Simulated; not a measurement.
This CoW3 structure is the end of a relaxation. The cell was found from a structure generator's guess, not taken from experiment.

These are results of an electronic-structure code, DFT PBE, scalar-relativistic, plane waves, PAW, not measurements. Cutoff 420 eV, Γ-centred mesh, Gaussian smearing, no spin polarisation.

```
Co W
1.0
     2.68439    0.00000    0.00000
     0.00000    2.68439    0.00000
     0.00000    0.00000    8.20716
Co W
1 3
Direct
  0.00000 0.00000 0.00000
  0.50000 0.50000 0.22125
  0.00000 0.00000 0.50000
  0.50000 0.50000 0.77875
```

The zero of energy is the elements' standard structures at the same level; no fitted shifts are applied.

Task: What space group does it have?

Result: P4/mmm (No. 123), with Co and W ordered on fcc sites. Conventional cell: a = 2.684 Å, c = 8.207 Å. Co is surrounded by 8 W at 2.63 Å and 4 Co at 2.68 Å; W on a site of symmetry 4mm is surrounded by 4 Co at 2.63 Å, 4 W at 2.68 Å and 4 W at 2.97 Å; W on a site of symmetry 4/mmm is surrounded by 4 W at 2.68 Å and 8 W at 2.97 Å.

Task: How far does it lie from the elements in energy?

Result: +0.17 eV/atom. It can't be a ground state, since the elements alone are lower.

Task: Is it a metal?

Result: Yes, bands cross the Fermi level on the 18×18×6 mesh.

The last run used an 18×18×6 mesh (in the run's order of axes) for its 4-atom cell and Gaussian smearing of 0.10 eV. These runs have no spin–orbit coupling, which can matter for W. Trial moments died out on the coarse mesh, so the last step has no spin; another magnetic start might hold. A structure relaxed within its symmetry needn't be a true minimum.

Wall times with 4 atoms in the input, where recorded: PBE single point, 3.9 s; PBE cell relaxation (2 runs), 21 to 53 s each. They ran on one thread of AMD EPYC 9R45 (Zen 5). Launch command: `dft run input.yaml --threads 1 --pin off --max-ram 2560MiB --backend cpu --events-out ev --progress --plain --runs-dir out`. Each time covers all that its run computed. The hosts were shared, so the times are rough. The program was a development build.
